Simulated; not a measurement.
Computed with DFT PBE, scalar-relativistic, plane waves, PAW. All cells share a 420 eV cutoff and Γ-centred k meshes spaced at most about 0.3 Å⁻¹ (about 0.25 or finer for metals, 2π included). No spin polarisation.

All energies are static (0 K, no zero-point motion).

Two forms of Be7B were relaxed alike.

1.

```
CELL_PARAMETERS angstrom
4.80637 0.00000 0.00000
0.00000 4.80637 0.00000
0.00000 0.00000 4.80637
ATOMIC_POSITIONS crystal
Be 0.20777 0.20777 0.20777
Be 0.00000 0.50000 0.50000
Be 0.50000 0.50000 0.00000
Be 0.50000 0.00000 0.50000
Be 0.79223 0.20777 0.79223
Be 0.79223 0.79223 0.20777
Be 0.20777 0.79223 0.79223
B 0.00000 0.00000 0.00000
```

2.

```
CELL_PARAMETERS angstrom
-2.47746 2.47746 2.47746
2.47746 -2.47746 2.47746
2.47746 2.47746 -2.47746
ATOMIC_POSITIONS crystal
Be 0.00000 0.50000 0.50000
Be 0.50000 0.50000 0.00000
Be 0.50000 0.00000 0.50000
Be 0.00000 0.00000 0.50000
Be 0.00000 0.50000 0.00000
Be 0.50000 0.00000 0.00000
Be 0.50000 0.50000 0.50000
B 0.00000 0.00000 0.00000
```

Question: Which would you expect to be lower, and how large is the difference?

Answer: Cell 2 is lower, by 1.19 eV/atom. Cell 1 has Be and B ordered on diamond sites, space group P-43m (No. 215), 13.9 Å³/atom and no gap on its mesh; cell 2 has Be and B ordered on bcc sites, space group Im-3m (No. 229), 7.6 Å³/atom and no gap. Counting Be atoms around B (those within 1.25 times the shortest such distance or 1.15 times the sum of covalent radii; a plus sign parts nearer from farther groups; the shortest distance is added where it is long for a bond), cell 1 has B 4 and cell 2 has B 8+6 from 2.1 Å. The denser one is the lower, and pressure would at first widen the difference. Even the lower one lies +0.27 eV/atom against the reference forms of the elements (uncorrected), so neither is stable at this level. Both come from invented guesses.

Cells relaxed within their symmetry can be saddle points.
